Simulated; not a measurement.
A 15-atom cell of Y2Lu4O9 built on the B-type structure (relaxed group C2/m) at its r2SCAN geometry, run in a plane-wave code at 2 levels of theory. (Calculated; non-magnetic; the phase may be known or hypothetical.)

The PBE+SOC input:
```yaml
crystal:
  lattice:
    - [6.9454373139, -1.7069785247, -0.023681744]
    - [6.9454373139, 1.7069785247, -0.023681744]
    - [-1.5414245824, 0.0, 8.3294415928]
  atoms:
    - { symbol: "Y", position: [0.6351788042, 0.6351788042, 0.486109661] }
    - { symbol: "Y", position: [0.3648211958, 0.3648211958, 0.513890339] }
    - { symbol: Lu, position: [0.031696174, 0.031696174, 0.81706335] }
    - { symbol: Lu, position: [0.6913942386, 0.6913942386, 0.1353576358] }
    - { symbol: Lu, position: [0.3086057614, 0.3086057614, 0.8646423642] }
    - { symbol: Lu, position: [0.968303826, 0.968303826, 0.18293665] }
    - { symbol: O, position: [0.1265588714, 0.1265588714, 0.276784331] }
    - { symbol: O, position: [0.8255011908, 0.8255011908, 0.0324110238] }
    - { symbol: O, position: [0.7900800082, 0.7900800082, 0.3746955424] }
    - { symbol: O, position: [0.4694963663, 0.4694963663, 0.3391464911] }
    - { symbol: O, position: [0.5305036337, 0.5305036337, 0.6608535089] }
    - { symbol: O, position: [0.5, 0.5, 0.0] }
    - { symbol: O, position: [0.1744988092, 0.1744988092, 0.9675889762] }
    - { symbol: O, position: [0.2099199918, 0.2099199918, 0.6253044576] }
    - { symbol: O, position: [0.8734411286, 0.8734411286, 0.723215669] }
kpoints:
  mp_grid: { grid: [8, 8, 4] }
  band_path:
    path:
      - [0.0, 0.0, 0.0]
      - [-0.2656375647, 0.2656375647, 0.0]
      - [-0.7343624353, -0.2656375647, 0.0]
      - [-0.5, -0.5, 0.0]
      - [-0.5, -0.5, 0.5]
      - [-0.7391146311, -0.2608853689, 0.5]
      - [-0.2608853689, 0.2608853689, 0.5]
      - [0.0, 0.0, 0.5]
      - [-0.5, 0.0, 0.5]
      - [-0.45, -0.45, 0.0]
    npoints: 1
hamiltonian:
  xc: pbe
scf:
  occupations: { method: fixed }
  n_extra_bands: 14
magnetization:
  noncollinear: true
  spin_orbit: true
output:
  forces: true
  stress: true
  eigenvalues: true
```

Main results, then, where recorded, the levels near the gap in eV from the Fermi energy (columns number the bands from 0), one row a point of the path (Γ, C, C₂, Y₂, M₂, D, D₂, A, L₂, Y₂–Γ (0.10)):
```
Crystal: 15 atoms, lattice volume = 197.378 Å³
Symmetry: 4 space group operations + 4 with time reversal
Magnetic group: BNS 12.59 (UNI 66)
```
```
Basis set: ecut = 420 eV, 3861 PW (Γ), FFT grids on a1−a2, a2, a3
Bands: 190, of which v1, the nominal top of the filled ones, is band 176 counted from 1 (175 counted from 0)
k-points: 78 of 256
Free energy (F): -71834.065775 eV
Fermi energy:    11.917053 eV
--- Forces (eV/Å), atoms counted from 1 ---
  atom   1  Y     -0.01814      0.00000      0.02310
  atom   2  Y       0.01814      0.00000    -0.02310
  atom   3  Lu      0.00035      0.00000    -0.00618
  atom   4  Lu    -0.02729      0.00000      0.01778
  atom   5  Lu      0.02729      0.00000    -0.01778
  atom   6  Lu    -0.00035      0.00000      0.00618
  atom   7  O       0.04453      0.00000      0.07165
  atom   8  O     -0.01575      0.00000      0.01807
  atom   9  O       0.04197      0.00000      0.04021
  atom  10  O     -0.03037      0.00000      0.09693
  atom  11  O       0.03037      0.00000    -0.09693
  atom  12  O       0.00000      0.00000      0.00000
  atom  13  O       0.01575      0.00000    -0.01807
  atom  14  O     -0.04197      0.00000    -0.04021
  atom  15  O     -0.04453      0.00000    -0.07165
--- Stress (GPa, compression-positive) ---
        3.472634       0.000000      -0.022129
        0.000000       3.527037       0.000000
       -0.022129       0.000000       3.545238
  P = ⅓ Tr σ = 3.5150 GPa (35.150 kbar)
```

With PBE+SOC the valence top lies at Γ and the conduction bottom at Y₂, 3.78 eV higher; the smallest vertical gap, at Y₂, is 3.85 eV.

PBE0. Against the first input these blocks differ (the band path and keys that only write files left aside):
```yaml
kpoints:
  mp_grid: { grid: [4, 4, 2] }
hamiltonian:
  xc: pbe0
scf:
  occupations: { method: fixed }
  n_extra_bands: 7
```
(magnetization left out)

```
Basis set: ecut = 420 eV, 3861 PW (Γ), FFT grids on a1−a2, a2, a3
Bands: 95, of which v1, the nominal top of the filled ones, is band 88 counted from 1 (87 counted from 0)
k-points: 14 of 32
Exchange kernel: α = 0.2500, full range, Wigner–Seitz truncation, v(0) = 11251.5246 eV·Å³, q-mesh 4×4×2
hybrid outer 1: dexx = +1.346e-1 eV, tail = 2.15e-3 eV
hybrid outer 2: dexx = +1.116e-5 eV, tail = 9.73e-7 eV, Δε = 7.46e-3 eV, ΔF = 7.35e-3 eV/Å
hybrid outer 3: dexx = +1.167e-8 eV, tail = 7.20e-9 eV, Δε = 1.10e-4 eV, ΔF = 2.64e-4 eV/Å
Free energy (F): -71759.100782 eV
Fermi energy:    10.250746 eV
--- Forces (eV/Å), atoms counted from 1 ---
  atom   1  Y       0.05620      0.00000      0.06549
  atom   2  Y     -0.05620      0.00000    -0.06549
  atom   3  Lu      0.00031      0.00000    -0.00465
  atom   4  Lu    -0.00597      0.00000      0.02262
  atom   5  Lu      0.00597      0.00000    -0.02262
  atom   6  Lu    -0.00031      0.00000      0.00465
  atom   7  O     -0.02009      0.00000      0.09384
  atom   8  O       0.00482      0.00000    -0.00871
  atom   9  O       0.05174      0.00000      0.14480
  atom  10  O     -0.00727      0.00000      0.11509
  atom  11  O       0.00727      0.00000    -0.11509
  atom  12  O       0.00000      0.00000      0.00000
  atom  13  O     -0.00482      0.00000      0.00871
  atom  14  O     -0.05174      0.00000    -0.14480
  atom  15  O       0.02009      0.00000    -0.09384
--- Stress (GPa, compression-positive) ---
        0.521869       0.000000       0.002291
        0.000000       0.796234       0.000000
        0.002291       0.000000       0.780259
  P = ⅓ Tr σ = 0.6995 GPa (6.995 kbar)
```
```tsv
band_84	band_85	band_86	band_87	band_88	band_89	band_90
-0.322	-0.264	-0.086	0.000	6.402	7.141	7.382
-0.646	-0.501	-0.429	-0.238	7.335	7.636	8.182
-0.646	-0.501	-0.429	-0.238	7.335	7.636	8.182
-0.624	-0.498	-0.307	-0.237	6.267	7.442	7.453
-0.430	-0.357	-0.269	-0.135	6.582	7.175	7.737
-0.668	-0.627	-0.414	-0.357	7.376	7.731	8.167
-0.668	-0.627	-0.414	-0.357	7.376	7.731	8.167
-0.666	-0.379	-0.163	-0.073	7.051	7.138	7.262
-0.816	-0.666	-0.369	-0.314	7.365	7.788	8.114
-0.615	-0.489	-0.318	-0.222	6.273	7.403	7.480
```

The PBE0 gap is indirect, 6.27 eV (Γ to Y₂), below the direct gap of 6.40 eV at Γ. The mean pressure at these positions is +0.7 GPa, compression counted positive. The stress of a hybrid is loosely converged here.

Small level splittings and stresses of the hybrids carry the error of their coarser meshes.

Totals of different functionals, or with and without spin-orbit coupling, can't be compared.

Only the levels marked +SOC include spin-orbit coupling.

The meshes of the hybrids are coarse, so their gaps aren't converged to the digits shown.

Cost: 5 timed runs behind this (inputs of 15 atoms) needed 80 s to 5.1 min of wall time each (median 2.3 min), on one NVIDIA H100 GPU, with 2 threads of AMD EPYC 7R13 (Zen 3). For example: PBE band structure, 80 s; PBE0 single point, 2.3 min; r2SCAN relaxation, 4.9 min; PBE relaxation, 5.1 min. The times give a sense of scale, and aren't a controlled comparison. The hosts were shared, so the times are rough. The program was a development build.
